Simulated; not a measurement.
Level of theory: DFT PBE, scalar-relativistic, plane waves, PAW. Settings: cutoff 420 eV, Γ-centred meshes spaced at most about 0.3 Å⁻¹, and about 0.25 Å⁻¹ or finer for metals (2π included), Gaussian smearing. No spin polarisation.

Each guess is relaxed in cell and atoms at zero pressure, on a coarse mesh first where it starts far from rest and then on a converged one. The steps can't lower the symmetry of the start, but it can rise. Energies are static (0 K, no zero-point motion).

Two unrelaxed guesses for Ga2Te2S:

A.

Space group I4/mmm (No. 139). a = 4.694 Å, b = 4.694 Å, c = 11.172 Å, α = 90.00°, β = 90.00°, γ = 90.00°
```csv
atom,site,symmetry,x,y,z
Ga,4d,-4m2,0.5000,0.0000,0.2500
Te,4e,4mm,0.0000,0.0000,0.3690
S,2a,4/mmm,0.0000,0.0000,0.0000
```

B.

Space group I4/mmm (No. 139). a = 4.624 Å, b = 4.624 Å, c = 11.614 Å, α = 90.00°, β = 90.00°, γ = 90.00°
| atom | site | symmetry | x | y | z |
| --- | --- | --- | --- | --- | --- |
| Ga | 4e | 4mm | 0.5000 | 0.5000 | 0.1088 |
| Te | 4d | -4m2 | 0.0000 | 0.5000 | 0.2500 |
| S | 2a | 4/mmm | 0.0000 | 0.0000 | 0.0000 |

**Question.** Which guess leads to the lower structure, and by how much?

**Answer.** B ends lower, by 89 meV/atom. A: I4/mmm at 24.6 Å³/atom → I4/mmm at 25.6 Å³/atom; B: I4/mmm at 24.8 Å³/atom → I4/mmm at 24.5 Å³/atom. Counting S or Te atoms around Ga (for each partner element, those within 1.25 times its shortest distance or 1.15 times the sum of covalent radii, where it is the nearest in units of that sum or under 1.3), the end of A has Ga 4 and the end of B has Ga 5. End of A. Conventional cell: a = 4.314 Å, c = 13.750 Å. Around Ga lie 4 Te at 2.80 Å and 4 Ga at 3.05 Å; around Te lie 4 Ga at 2.80 Å, 1 Te at 3.31 Å and 4 S at 3.47 Å; around S lie 8 Te at 3.47 Å (long against the sum of covalent radii). End of B. Conventional cell: a = 5.706 Å, c = 7.516 Å. Around Ga lie 1 S at 2.43 Å, 1 Ga at 2.66 Å and 4 Te at 2.91 Å; Te is surrounded by 4 Ga at 2.91 Å; S is surrounded by 2 Ga at 2.43 Å.

Ends held by symmetry can be saddle points. Neither end is the lowest form computed: that has space group P4/mmm (No. 123) and lies 238 meV/atom below the better end. Even the lowest of the cells shown lies +0.07 eV/atom against the elements. Spin–orbit coupling, which can matter for Te, is left out. Some candidate types were left out of the draw beforehand, so a known form may be missing.
